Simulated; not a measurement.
Computed with DFT PBE, scalar-relativistic, plane waves, PAW. Settings: cutoff 420 eV, Γ-centred meshes spaced at most about 0.3 Å⁻¹, and about 0.25 Å⁻¹ or finer for metals (2π included), Gaussian smearing. Spin is collinear in cells that carry moments; the others ran without spin or lost their moments.

Each guess is relaxed in cell and atoms at zero pressure, on a coarse mesh first where it starts far from rest and then on a converged one. The steps can't lower the symmetry of the start, but it can rise. Energies are static (0 K, no zero-point motion).

Two unrelaxed guesses for Ga2N:

A.

```
CELL_PARAMETERS angstrom
3.64646 0.00000 0.00000
-1.82323 3.15792 0.00000
0.00000 0.00000 4.54307
ATOMIC_POSITIONS crystal
Ga 0.66667 0.33333 0.59503
Ga 0.33333 0.66667 0.40497
N 0.00000 0.00000 0.00000
```

B.

```
CELL_PARAMETERS angstrom
0.00000 3.56388 3.56388
3.56388 0.00000 3.56388
3.56388 3.56388 0.00000
ATOMIC_POSITIONS crystal
Ga 0.12500 0.12500 0.12500
Ga 0.62500 0.12500 0.12500
Ga 0.12500 0.12500 0.62500
Ga 0.12500 0.62500 0.12500
N 0.50000 0.50000 0.50000
N 0.75000 0.75000 0.75000
```

Question: Do they relax into the same structure? If not, which is lower?

Answer: No. A ends lower, by 1.45 eV/atom. A: P-3m1 at 17.4 Å³/atom → P-3m1 (anti-cadmium iodide type) at 12.9 Å³/atom; B: Fd-3m at 15.1 Å³/atom → Fd-3m (cubic Laves (C15) type) at 17.3 Å³/atom. Counting N atoms around Ga (those within 1.25 times the shortest such distance or 1.15 times the sum of covalent radii; the shortest distance is added where it is long for a bond), the end of A has Ga 3 and the end of B has Ga 6 from 3.1 Å. End of A. Conventional cell: a = 3.156 Å, c = 4.497 Å. Ga is surrounded by 3 N at 2.19 Å; around N lie 6 Ga at 2.19 Å. End of B. Conventional cell: a = 7.456 Å. Ga has 6 Ga at 2.64 Å and 6 N at 3.09 Å; N is surrounded by 12 Ga at 3.09 Å and 4 N at 3.23 Å (long contacts).

Ends held by symmetry can be saddle points. Neither end is the lowest form computed: that has space group C222 (No. 21) and lies 103 meV/atom below the better end. Even the lowest of the cells shown lies +0.14 eV/atom against the elements. In P-3m1 an odd number of electrons in the primitive cell allows no gap without spin; a larger cell or a magnetic state could open one. Another magnetic order may lie lower. Some structure types and database cells were kept out of the candidates from the start, so a known form may be missing.
